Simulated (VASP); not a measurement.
## Interstitial N in a supercell of InRh

Aim: the formation energy and local structure of interstitial N in InRh. The start is a cell from a database of measured crystal structures.

Program: VASP 6.6.1. Level of theory: PBEsol; plane waves and PAW (In, Rh), in the first sound run; inputs show where later runs differ. Results are calculated unless marked as measured.

Most raw output is cut from this account.

**1. The host crystal**

The structure is cubic, space group Pm-3m (No. 221). The conventional cell has a = 3.196 Å, b = 3.196 Å, c = 3.196 Å, α = 90.00°, β = 90.00°, γ = 90.00°. In has 8 Rh at 2.77 Å nearest. Nearest to Rh lie 8 In at 2.77 Å. Farther neighbours are not listed.

**2. The host at zero pressure**

Cell and atoms are relaxed first, so that later runs start from this functional's own cell.

Contents of INCAR:

```
SYSTEM = InRh
PREC = Accurate
ENCUT = 400
EDIFF = 1E-06
NELM = 120
ISMEAR = 1
SIGMA = 0.15
LREAL = .FALSE.
ALGO = Normal
GGA = PS
NBANDS = 12
LORBIT = 11
LWAVE = .FALSE.
LCHARG = .FALSE.
KPAR = 4
IBRION = 2
NSW = 40
ISIF = 3
EDIFFG = -0.02
POTIM = 0.4
```

Contents of POSCAR:

```
InRh
1.0
    3.1960000000      0.0000000000      0.0000000000
    0.0000000000      3.1960000000      0.0000000000
    0.0000000000      0.0000000000      3.1960000000
In Rh
1 1
Direct
    0.5000000000      0.5000000000      0.5000000000
    0.0000000000      0.0000000000      0.0000000000
```

Contents of KPOINTS:

```
Automatic mesh
0
Gamma
10 10 10
0 0 0
```

PAW data sets: In and Rh (PBE family, release 64).

Started as:

```console
$ mpirun -np 4 vasp_std
```

Wall time 16 s (4 MPI ranks of AMD EPYC 7R43, shared host); peak memory 0.48 GiB.

The PAW data sets were made with PBE, which is usual practice but a small mismatch for other functionals. The data set In keeps the semicore shell frozen, which is cheaper and a little less accurate. The run keeps the 48 symmetry operations of its start, so it cannot find a distortion of lower symmetry.

Relaxation path:

```csv
step,energy less that of the first step (eV),largest force (eV/Å),pressure (GPa),volume (Å³)
1,0.0000,0.0000,-0.70,32.65
2,0.0000,0.0000,0.75,32.38
3,-0.0003,0.0000,0.01,32.52
```

```csv
"conventional cell, symmetrised",before,after,change
a (Å),3.196,3.192,-0.1 %
b (Å),3.196,3.192,-0.1 %
c (Å),3.196,3.192,-0.1 %
volume (Å³/atom),16.32,16.26,-0.4 %
```

Final coordinates:

```
In Rh
1.0
     3.19176    0.00000    0.00000
     0.00000    3.19176    0.00000
     0.00000    0.00000    3.19176
In Rh
1 1
Direct
  0.50000 0.50000 0.50000
  0.00000 0.00000 0.00000
```

Numbers from this step:

```
electronic cycles                               : 21
electrons                                       : 12
free energy (TOTEN)                             : -12.01 eV
energy at zero smearing                         : -12.01 eV
Fermi energy                                    : 9.501 eV
labelled metallic, from the levels on this mesh : yes
```

The run ended after 3 ionic steps, 0.000 eV below its first step, once forces and stress met EDIFFG = -0.02.

**3. The supercell without the defect**

System of this step: InRh. Symmetry: Pm-3m, No. 221, cubic system. The conventional cell has a = 3.192 Å, b = 3.192 Å, c = 3.192 Å, α = 90.00°, β = 90.00°, γ = 90.00°. Nearest to In lie 8 Rh at 2.76 Å. Nearest to Rh lie 8 In at 2.76 Å. Farther neighbours are not listed.

The same cell, mesh and cutoff without the defect give the energy to subtract and, in a gapped host, the band edges to count from, so that most errors cancel.

Contents of INCAR:

```
SYSTEM = InRh
PREC = Normal
ENCUT = 400
EDIFF = 1E-05
NELM = 120
ISMEAR = 1
SIGMA = 0.2
LREAL = Auto
ALGO = Fast
GGA = PS
LORBIT = 11
LWAVE = .FALSE.
LCHARG = .FALSE.
KPAR = 4
```

Contents of POSCAR:

```
InRh
1.0
    0.0000000000      6.3835207080      6.3835207080
    6.3835207080      0.0000000000      6.3835207080
    6.3835207080      6.3835207080      0.0000000000
In Rh
16 16
Direct
    0.1250000000      0.1250000000      0.1250000000
    0.6250000000      0.1250000000      0.1250000000
    0.1250000000      0.6250000000      0.1250000000
    0.1250000000      0.1250000000      0.6250000000
    0.3750000000      0.3750000000      0.3750000000
    0.6250000000      0.6250000000      0.1250000000
    0.6250000000      0.1250000000      0.6250000000
    0.8750000000      0.3750000000      0.3750000000
    0.1250000000      0.6250000000      0.6250000000
    0.3750000000      0.8750000000      0.3750000000
    0.3750000000      0.3750000000      0.8750000000
    0.6250000000      0.6250000000      0.6250000000
    0.8750000000      0.8750000000      0.3750000000
    0.8750000000      0.3750000000      0.8750000000
    0.3750000000      0.8750000000      0.8750000000
    0.8750000000      0.8750000000      0.8750000000
    0.0000000000      0.0000000000      0.0000000000
    0.5000000000      0.0000000000      0.0000000000
    0.0000000000      0.5000000000      0.0000000000
    0.0000000000      0.0000000000      0.5000000000
    0.2500000000      0.2500000000      0.2500000000
    0.5000000000      0.5000000000      0.0000000000
    0.5000000000      0.0000000000      0.5000000000
    0.7500000000      0.2500000000      0.2500000000
    0.0000000000      0.5000000000      0.5000000000
    0.2500000000      0.7500000000      0.2500000000
    0.2500000000      0.2500000000      0.7500000000
    0.5000000000      0.5000000000      0.5000000000
    0.7500000000      0.7500000000      0.2500000000
    0.7500000000      0.2500000000      0.7500000000
    0.2500000000      0.7500000000      0.7500000000
    0.7500000000      0.7500000000      0.7500000000
```

Contents of KPOINTS:

```
Automatic mesh
0
Gamma
3 3 3
0 0 0
```

Started as:

```console
$ mpirun -np 4 vasp_std
```

The job ended after 97 s (4 MPI ranks; peak memory 1.5 GiB).

The k-mesh is coarse for a metal.

Numbers from this step:

| Property | Result |
| --- | --- |
| electronic cycles | 17 |
| electrons | 192 |
| free energy (TOTEN) | -192.0108 eV |
| energy at zero smearing | -191.9869 eV |
| Fermi energy | 9.430 eV |

The host is treated as a metal, as its relaxation found a gap under 0.3 eV or none, and only the neutral defect is run.

**4. Relaxing the atoms**

This step: PBEsol; plane waves and PAW (N) (VASP 6.6.1).

System of this step: N2. The cell holds 2 atoms: 2 N. Its edges and angles: a = 11.000 Å, b = 11.500 Å, c = 14.000 Å, α = 90.0°, β = 90.0°, γ = 90.0°. Vacuum lies along a, b and c.

The reference for N is the N2 molecule, relaxed in a box at the cutoff of the large cell.

Contents of INCAR:

```
SYSTEM = N
PREC = Normal
ENCUT = 400
EDIFF = 1E-05
NELM = 120
ISMEAR = 0
SIGMA = 0.01
LREAL = Auto
ALGO = Fast
GGA = PS
NBANDS = 11
LORBIT = 11
LWAVE = .FALSE.
LCHARG = .FALSE.
NCORE = 4
IBRION = 2
NSW = 20
ISIF = 2
EDIFFG = -0.03
POTIM = 0.4
MAXMIX = 40
ISYM = 0
```

Contents of POSCAR:

```
N
1.0
   11.0000000000      0.0000000000      0.0000000000
    0.0000000000     11.5000000000      0.0000000000
    0.0000000000      0.0000000000     14.0000000000
N
2
Direct
    0.5000000000      0.5000000000      0.4607142900
    0.5000000000      0.5000000000      0.5392857100
```

Contents of KPOINTS:

```
Automatic mesh
0
Gamma
1 1 1
0 0 0
```

PAW data sets: N (PBE family, release 64).

Started as:

```console
$ mpirun -np 4 vasp_gam
```

It took 23 s on 4 MPI ranks; peak memory 0.77 GiB.

The steps of the relaxation:

```csv
step,energy less that of the first step (eV),largest force (eV/Å)
1,0.0000,2.5754
2,1.6180,14.1302
3,-0.0199,0.2434
4,-0.0200,0.0046
```

The relaxed structure:

```
N
1.0
    11.00000    0.00000    0.00000
     0.00000   11.50000    0.00000
     0.00000    0.00000   14.00000
N
2
Direct
  0.50000 0.50000 0.46015
  0.50000 0.50000 0.53985
```

Numbers from this step:

| Item | Value |
| --- | --- |
| electronic cycles | 45 |
| electrons | 10 |
| free energy (TOTEN) | -17.02 eV |
| gap between the highest filled and lowest empty level | 7.957 eV |

The run ended after 4 ionic steps, 0.020 eV below its first step, once the forces on the free atoms met EDIFFG = -0.03.

Energy at zero smearing: -17.01643 eV.

**5. Reference In**

This step: PBEsol; plane waves and PAW (In) (VASP 6.6.1).

System of this step: In. Symmetry: I4/mmm, No. 139, tetragonal system. The conventional cell has a = 3.246 Å, b = 3.246 Å, c = 4.939 Å, α = 90.00°, β = 90.00°, γ = 90.00°. Nearest to In lie 12 In at 3.25 to 3.37 Å.

In is not exchanged here; its energy serves the host's formation enthalpy.

Contents of INCAR:

```
SYSTEM = In
PREC = Normal
ENCUT = 400
EDIFF = 1E-05
NELM = 120
ISMEAR = 1
SIGMA = 0.1
LREAL = Auto
ALGO = Fast
GGA = PS
NBANDS = 7
LORBIT = 11
LWAVE = .FALSE.
LCHARG = .FALSE.
KPAR = 4
IBRION = 2
NSW = 25
ISIF = 3
EDIFFG = -0.02
POTIM = 0.4
```

Contents of POSCAR:

```
In
1.0
   -1.6228100628      1.6228100628      2.4694200000
    1.6228100628     -1.6228100628      2.4694200000
    1.6228100628      1.6228100628     -2.4694200000
In
1
Direct
    0.0000000000      0.0000000000      0.0000000000
```

Contents of KPOINTS:

```
Automatic mesh
0
Gamma
11 11 11
0 0 0
```

PAW data sets: In (PBE family, release 64).

Started as:

```console
$ mpirun -np 4 vasp_std
```

Wall time 22 s (4 MPI ranks); peak memory 0.38 GiB.

This run has no spin polarisation. Its electron count is odd, so without a moment it is a metal by construction. The run keeps the 16 symmetry operations of its start, so it cannot find a distortion of lower symmetry.

Step by step:

```csv
step,energy less that of the first step (eV),largest force (eV/Å),pressure (GPa),volume (Å³)
1,0.0000,0.0000,-0.50,26.01
2,-0.0006,0.0000,-0.07,25.77
3,-0.0006,0.0000,0.22,25.68
4,-0.0006,0.0000,0.20,25.72
5,-0.0006,0.0000,0.08,25.74
6,-0.0006,0.0000,0.06,25.73
7,-0.0006,0.0000,0.16,25.73
8,-0.0008,0.0000,0.06,25.73
9,-0.0017,0.0000,-0.01,25.73
10,-0.0019,0.0000,0.21,25.73
11,-0.0021,0.0000,0.10,25.73
12,-0.0021,0.0000,0.10,25.73
```

```csv
"conventional cell, symmetrised",before,after,change
a (Å),3.246,3.268,+0.7 %
b (Å),3.246,3.268,+0.7 %
c (Å),4.939,4.820,-2.4 %
volume (Å³/atom),26.01,25.73,-1.1 %
```

Final coordinates:

```xyz
1
Lattice="-1.6339 1.6339 2.4100 1.6339 -1.6339 2.4100 1.6339 1.6339 -2.4100" Properties=species:S:1:pos:R:3 pbc="T T T"
In    0.0000    0.0000    0.0000
```

Numbers from this step:

* electronic cycles: 37
* electrons: 3
* free energy (TOTEN): -2.972 eV
* energy at zero smearing: -2.972 eV
* Fermi energy: 4.987 eV

The run ended after 12 ionic steps, 0.002 eV below its first step, once forces and stress met EDIFFG = -0.02.

Energy at zero smearing: -2.97182 eV.

**6. Reference Rh**

This step: PBEsol; plane waves and PAW (Rh) (VASP 6.6.1).

System of this step: Rh. Symmetry: Fm-3m, No. 225, cubic system. The conventional cell has a = 3.800 Å, b = 3.800 Å, c = 3.800 Å, α = 90.00°, β = 90.00°, γ = 90.00°. Nearest to Rh lie 12 Rh at 2.69 Å.

Rh is not exchanged here; its energy serves the host's formation enthalpy.

Edit INCAR of step 5 so:

```diff
@@ -1,2 +1,2 @@
-SYSTEM = In
+SYSTEM = Rh
 PREC = Normal
@@ -10,3 +10,3 @@
 GGA = PS
-NBANDS = 7
+NBANDS = 10
 LORBIT = 11
```

Contents of POSCAR:

```
Rh
1.0
    0.0000000000      1.9000000000      1.9000000000
    1.9000000000      0.0000000000      1.9000000000
    1.9000000000      1.9000000000      0.0000000000
Rh
1
Direct
    0.0000000000      0.0000000000      0.0000000000
```

Contents of KPOINTS:

```
Automatic mesh
0
Gamma
12 12 12
0 0 0
```

Potentials, in the order of the species: Rh (PBE family, release 64).

Started as:

```console
$ mpirun -np 4 vasp_std
```

The job ended after 8.8 s (4 MPI ranks; peak memory 0.33 GiB).

Step by step:

```csv
step,energy less that of the first step (eV),largest force (eV/Å),pressure (GPa),volume (Å³)
1,0.0000,0.0000,-6.10,13.72
2,0.0151,0.0000,14.04,12.91
3,-0.0053,0.0000,0.88,13.42
4,-0.0054,0.0000,0.10,13.46
```

```csv
"conventional cell, symmetrised",before,after,change
a (Å),3.800,3.776,-0.6 %
b (Å),3.800,3.776,-0.6 %
c (Å),3.800,3.776,-0.6 %
volume (Å³/atom),13.72,13.46,-1.9 %
```

Final coordinates:

```cif
data_structure
_symmetry_space_group_name_H-M 'P 1'
_symmetry_Int_Tables_number 1
_cell_length_a 2.6699
_cell_length_b 2.6699
_cell_length_c 2.6699
_cell_angle_alpha 60.000
_cell_angle_beta 60.000
_cell_angle_gamma 60.000
_cell_volume 13.46
loop_
_atom_site_label
_atom_site_type_symbol
_atom_site_fract_x
_atom_site_fract_y
_atom_site_fract_z
_atom_site_occupancy
Rh1 Rh 0.00000 0.00000 0.00000 1
```

Numbers from this step:

```yaml
electronic_cycles: 27
electrons: 9
free_energy_toten: -8.162 eV
fermi_energy: 12.03 eV
```

The run ended after 4 ionic steps, 0.005 eV below its first step, once forces and stress met EDIFFG = -0.02.

Energy at zero smearing: -8.16195 eV.

**7. Relaxing the defect**

This step: PBEsol, no spin polarisation; plane waves and PAW (In, Rh, N) (VASP 6.6.1).

System of this step: In16Rh16N. The cell holds 33 atoms: 16 In, 16 Rh and 1 N. Its edges and angles: a = 9.028 Å, b = 9.028 Å, c = 9.028 Å, α = 60.0°, β = 60.0°, γ = 60.0°. It derives from InRh. Nearest the centre at fractional (0.188, 0.062, -0.062): N33 at 0.00 Å, In1 at 1.78 Å, Rh27 at 1.78 Å, In15 at 1.78 Å, Rh17 at 1.78 Å, In4 at 2.88 Å, Rh18 at 2.88 Å, Rh26 at 2.88 Å.

The host is treated as a metal, since its gap is under 0.3 eV or closed. The run keeps 4 symmetry operations, which cuts the number of k-points but bars distortions that break them. The atoms relax at the host's fixed cell.

Contents of INCAR:

```
SYSTEM = In16Rh16N
PREC = Normal
ENCUT = 400
EDIFF = 1E-05
NELM = 120
ISMEAR = 1
SIGMA = 0.2
LREAL = Auto
ALGO = Fast
GGA = PS
LORBIT = 11
LWAVE = .FALSE.
LCHARG = .TRUE.
KPAR = 4
IBRION = 2
NSW = 50
ISIF = 2
EDIFFG = -0.03
POTIM = 0.4
MAXMIX = 40
ISYM = 2
```

Contents of POSCAR:

```
In16Rh16N
1.0
    0.0000000000      6.3835207080      6.3835207080
    6.3835207080      0.0000000000      6.3835207080
    6.3835207080      6.3835207080      0.0000000000
In Rh N
16 16 1
Direct
    0.1250000000      0.1250000000      0.1250000000
    0.6250000000      0.1250000000      0.1250000000
    0.1250000000      0.6250000000      0.1250000000
    0.1250000000      0.1250000000      0.6250000000
    0.3750000000      0.3750000000      0.3750000000
    0.6250000000      0.6250000000      0.1250000000
    0.6250000000      0.1250000000      0.6250000000
    0.8750000000      0.3750000000      0.3750000000
    0.1250000000      0.6250000000      0.6250000000
    0.3750000000      0.8750000000      0.3750000000
    0.3750000000      0.3750000000      0.8750000000
    0.6250000000      0.6250000000      0.6250000000
    0.8750000000      0.8750000000      0.3750000000
    0.8750000000      0.3750000000      0.8750000000
    0.3750000000      0.8750000000      0.8750000000
    0.8750000000      0.8750000000      0.8750000000
    0.0000000000      0.0000000000      0.0000000000
    0.5000000000      0.0000000000      0.0000000000
    0.0000000000      0.5000000000      0.0000000000
    0.0000000000      0.0000000000      0.5000000000
    0.2500000000      0.2500000000      0.2500000000
    0.5000000000      0.5000000000      0.0000000000
    0.5000000000      0.0000000000      0.5000000000
    0.7500000000      0.2500000000      0.2500000000
    0.0000000000      0.5000000000      0.5000000000
    0.2500000000      0.7500000000      0.2500000000
    0.2500000000      0.2500000000      0.7500000000
    0.5000000000      0.5000000000      0.5000000000
    0.7500000000      0.7500000000      0.2500000000
    0.7500000000      0.2500000000      0.7500000000
    0.2500000000      0.7500000000      0.7500000000
    0.7500000000      0.7500000000      0.7500000000
    0.1875000000      0.0625000000      0.9375000000
```

Contents of KPOINTS:

```
Automatic mesh
0
Gamma
3 3 3
0 0 0
```

The projector-augmented-wave data sets are In, Rh and N (PBE family, release 64).

Started as:

```console
$ mpirun -np 4 vasp_std
```

Wall time 35 min (4 MPI ranks); peak memory 2.1 GiB.

This run has no spin polarisation, so a moment on Rh, if there is one, isn't seen. Its electron count is odd, so without a moment it is a metal by construction. LASPH is off, so gradient terms of the non-spherical density inside the spheres are left out; for open d or f shells this can shift gaps and moments. The run keeps the 4 symmetry operations of its start, so it cannot find a distortion of lower symmetry.

The steps of the relaxation (22 of 28):

```csv
step,energy less that of the first step (eV),largest force (eV/Å)
1,0.0000,11.9331
2,-3.0638,4.9565
4,-4.1155,1.5045
5,-4.4101,0.7269
6,-4.4480,1.2680
7,-4.4663,1.0826
9,-4.5890,0.4739
10,-4.6431,0.4209
11,-4.7072,0.3075
13,-4.7435,0.1900
14,-4.7568,0.3640
15,-4.7811,0.2719
16,-4.7928,0.2225
18,-4.8150,0.1470
19,-4.8256,0.1314
20,-4.8277,0.1423
22,-4.8372,0.1069
23,-4.8418,0.0799
24,-4.8423,0.0757
25,-4.8448,0.0684
27,-4.8465,0.0339
28,-4.8465,0.0244
```

The atoms that moved most (Å):

```csv
atom,dx,dy,dz,length
N33,0.000,-0.759,0.000,0.759
Rh17,0.000,0.008,-0.368,0.368
Rh27,0.000,0.008,0.368,0.368
In11,0.024,0.047,0.055,0.076
In13,0.024,0.047,-0.055,0.076
In3,-0.024,0.047,-0.055,0.076
In7,-0.024,0.047,0.055,0.076
In15,-0.033,0.064,0.000,0.072
```

The relaxed structure:

```xyz
33
Lattice="0.0000 6.3835 6.3835 6.3835 0.0000 6.3835 6.3835 6.3835 0.0000" Properties=species:S:1:pos:R:3 pbc="T T T"
In    1.6291    1.6602    1.5959
In    1.6252    4.7848    4.7222
In    4.7638    1.6432    4.7327
In    4.7598    4.7777    1.5959
In    4.7583    4.7848    4.8531
In    4.7951    4.8235    7.9794
In    4.7638    8.0267    4.8426
In    4.7984    7.9907    7.9794
In    8.0087    4.7848    4.8531
In    7.9719    4.8235    7.9794
In    8.0032    8.0267    4.8426
In    7.9686    7.9907    7.9794
In    8.0032    8.0267   11.1162
In    8.0073   11.1612    7.9794
In   11.1380    8.0437    7.9794
In   11.1418   11.1683   11.1057
Rh    0.0000    0.0082   -0.3676
Rh    0.0000    3.1899    3.1916
Rh    3.1480    0.0249    3.1947
Rh    3.1990    3.2141    0.0124
Rh    3.1990    3.2141    3.1794
Rh    3.1846    3.2141    6.3959
Rh    3.2355    6.4084    3.1947
Rh    3.1480    6.4084    6.3806
Rh    6.3835    3.2531    3.2001
Rh    6.3835    3.1899    6.3837
Rh    6.3835    6.3917    3.5594
Rh    6.3835    6.4106    6.4453
Rh    6.3835    6.4106    9.5135
Rh    6.3835    9.6366    6.3752
Rh    9.6190    6.4084    6.3806
Rh    9.5681    9.5976    9.5629
N     6.3835    6.4221    1.5959
```

This step gave:

```
electronic cycles       : 208
electrons               : 197
free energy (TOTEN)     : -197.7442 eV
energy at zero smearing : -197.7324 eV
Fermi energy            : 9.537 eV
```

[end of part 1 of 2]

[Lines on the potential files, build, host, timing and source positions are cut from VASP's logs without a mark.]

[Logs are printed without paths, hosts, clocks, repeated set-up lines and the standing remarks that a program may print on its own settings, such as how far it seeks lower states.]

[Hosts, paths, dates, database ids (printed as entryN), source tags and the programs' standing remarks are cut or masked in the printed files.]

[In band tables of VASP the shares of atoms and orbitals are scaled to a sum of 1 inside the atoms' spheres.]

[Runs that stopped without an error message from VASP are left out.]
